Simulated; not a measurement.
**Equation of state of ytterbium, dhcp**

All numbers below come from DFT, PBE, plane waves (420 eV) with PAW, scalar-relativistic.

The cell is scaled uniformly from the relaxed one, with fractional coordinates and shape fixed. Energies are extrapolated to zero smearing, pressures are those at the given smearing. Magnetic state: spin not included.

| V (Å³/atom) | E − E₀ (meV/atom) | P (GPa) |
| --- | --- | --- |
| 31.425 | 32.8 | 2.91 |
| 32.853 | 13.0 | 1.75 |
| 34.282 | 2.6 | 0.78 |
| 35.710 | 0.1 | -0.02 |
| 37.138 | 4.0 | -0.68 |
| 38.567 | 13.3 | -1.24 |
| 39.995 | 27.0 | -1.71 |

Q: Fit a third-order Birch-Murnaghan equation.

A: V₀ = 35.51 Å³/atom, B₀ = 18.5 GPa, B₀′ = 3.7.

Timing: 7 timed runs behind this (PBE equation of state; inputs of 4 atoms) took 38 to 55 s of wall time each (median 44 s), on one thread (processor not recorded). The program was a development build.
